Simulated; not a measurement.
**Structure search: one Mg4FeO3 candidate**

Method: DFT PBE, scalar-relativistic, plane waves, PAW. Cutoff 420 eV, Gaussian smearing, Γ-centred meshes. Cell and atoms relax first on a coarse mesh, the cell is then made exact in the group found at 0.06 to 0.08 Å, and last on a converged mesh; the steps can't lower the symmetry of their start. Collinear spin, starting moments Fe 4.0 μB.

The cell of Mg4FeO3 is invented: species swapped into a database cell of Al4Ni3Pt (P4/mmm, No. 123), with Mg on the Al sites, O on the Ni sites and Fe on the Pt sites. The dimensions are guesses.

```cif
data_structure
_symmetry_space_group_name_H-M 'P 1'
_symmetry_Int_Tables_number 1
_cell_length_a 2.8977
_cell_length_b 2.8977
_cell_length_c 11.8257
_cell_angle_alpha 90.000
_cell_angle_beta 90.000
_cell_angle_gamma 90.000
_cell_volume 99.30
loop_
_atom_site_label
_atom_site_type_symbol
_atom_site_fract_x
_atom_site_fract_y
_atom_site_fract_z
_atom_site_occupancy
Mg1 Mg 0.00000 0.00000 0.85752 1
Mg2 Mg 0.00000 0.00000 0.14248 1
Mg3 Mg 0.00000 0.00000 0.38098 1
Mg4 Mg 0.00000 0.00000 0.61902 1
Fe1 Fe 0.50000 0.50000 0.00000 1
O1 O 0.50000 0.50000 0.26272 1
O2 O 0.50000 0.50000 0.50000 1
O3 O 0.50000 0.50000 0.73728 1
```

Formation energies are uncorrected and refer to the elements' standard structures at the same level (O₂ as a molecule).

Question: Describe the relaxed structure.

Answer: The symmetry stays P4/mmm (No. 123). The volume per atom shrinks by 12.5 %, from 12.4 to 10.9 Å³. The shortest distance goes from 2.48 Å (Mg–O) to 2.30 Å (Mg–O). The ratio c/a of the conventional cell changes by a factor of 1.11. Conventional cell: a = 2.674 Å, c = 12.163 Å. Mg on its first site is surrounded by 4 O at 2.30 Å, 5 Mg at 2.65–2.67 Å and 4 Fe at 2.83 Å; Mg on its second site has 8 O at 2.31 Å and 6 Mg at 2.65–2.67 Å; Fe has 4 Fe at 2.67 Å and 8 Mg at 2.83 Å; around O on a site of symmetry 4mm lie 8 Mg at 2.30–2.31 Å and 5 O at 2.66–2.67 Å; around O on a site of symmetry 4/mmm lie 8 Mg at 2.31 Å and 6 O at 2.66–2.67 Å.

```cif
data_structure
_symmetry_space_group_name_H-M 'P4/mmm'
_symmetry_Int_Tables_number 123
_cell_length_a 2.6735
_cell_length_b 2.6735
_cell_length_c 12.1627
_cell_angle_alpha 90.000
_cell_angle_beta 90.000
_cell_angle_gamma 90.000
_cell_volume 86.93
loop_
_atom_site_label
_atom_site_type_symbol
_atom_site_symmetry_multiplicity
_atom_site_Wyckoff_symbol
_atom_site_fract_x
_atom_site_fract_y
_atom_site_fract_z
_atom_site_occupancy
Mg1 Mg 2 g 0.00000 0.00000 0.82698 1
Mg2 Mg 2 g 0.00000 0.00000 0.39058 1
Fe1 Fe 1 c 0.50000 0.50000 0.00000 1
O1 O 2 h 0.50000 0.50000 0.28103 1
O2 O 1 d 0.50000 0.50000 0.50000 1
```

Question: Give its energy and gap.

Answer: The energy over the elements is −1.35 eV/atom, the gap on the 12×12×4 mesh of the 8-atom cell is 0 eV (a metal) and the net moment per atom is 0.27 μB. The moment by site is Fe 2.4 μB.

The last run used collinear spin and Gaussian smearing of 0.10 eV. No Hubbard U is applied to the 3d shell of Fe. The magnetic state reached may not be the lowest. Symmetry constrained the relaxation, so the result can be a saddle point. Another cell of the same search, in P4/nmm, lies 0.48 eV/atom lower, so this cell isn't the stable form at this level. Site moments count only spheres around the atoms; the net moment includes the space between them.

Time and hardware: 3 of the runs behind this (PBE cell relaxation; inputs of 8 to 16 atoms) took 1.9 to 12 min of wall time each, on one thread of Intel Xeon Platinum 8259CL (Skylake/Cascade Lake). Launch command: `dft run input.yaml --threads 1 --pin off --max-ram 2560MiB --backend cpu --events-out ev --progress --plain --runs-dir out`. The hosts were shared, so the times are rough. The program was a development build.
